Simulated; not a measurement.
Is this GaFeO3 structure stable?

The structure comes from a generated guess, relaxed at this level; another structure or a mixture of phases may lie lower.

The calculation used an electronic-structure code, DFT PBE, scalar-relativistic, plane waves, PAW. Cutoff 420 eV, Γ-centred 6×6×6 mesh (10-atom cell), Gaussian smearing of 0.02 eV, collinear spin.

```
CELL_PARAMETERS angstrom
2.53423 1.46314 4.56336
-2.53423 1.46314 4.56336
0.00000 -2.92628 4.56336
ATOMIC_POSITIONS crystal
Ga 0.85473 0.85473 0.85473
Ga 0.35473 0.35473 0.35473
Fe 0.64349 0.64349 0.64349
Fe 0.14349 0.14349 0.14349
O 0.74883 0.05540 0.44747
O 0.24883 0.94747 0.55540
O 0.44747 0.74883 0.05540
O 0.05540 0.44747 0.74883
O 0.55540 0.24883 0.94747
O 0.94747 0.55540 0.24883
```

Formation energies are uncorrected and refer to the elements' standard structures at the same level (O₂ as a molecule).

Task: These tests were run: energy against the elements; phonons at Γ. What do they show?

Result:

```
                       test                        result
energy against the elements                −1.490 eV/atom
               phonons at Γ  lowest optical mode 138 cm⁻¹
```

It fails none of these tests. Other phases of the system weren't compared here, so this isn't yet thermodynamic stability. Phonons away from Γ weren't computed.

No Hubbard U is applied to the 3d shell of Fe. The magnetic state reached may not be the lowest. The run for the phonons used a 6×6×6 k mesh. The cell carries site moments Fe -3.5, 3.5 μB.

Wall times, where recorded: PBE single point (10 atoms), 19 s; PBE cell relaxation (3 runs, 10 atoms), 31 to 87 s each; PBE phonon run, 13 min. They ran on 4 threads of Intel Xeon at 2.6 GHz (Ice Lake). Launch command: `dft run input.yaml --threads 4 --pin off --max-ram 8192MiB --backend cpu --events-out ev --progress --plain --runs-dir out`. The times give a sense of scale, and aren't a controlled comparison. The hosts were shared with other jobs. The program was a development build.
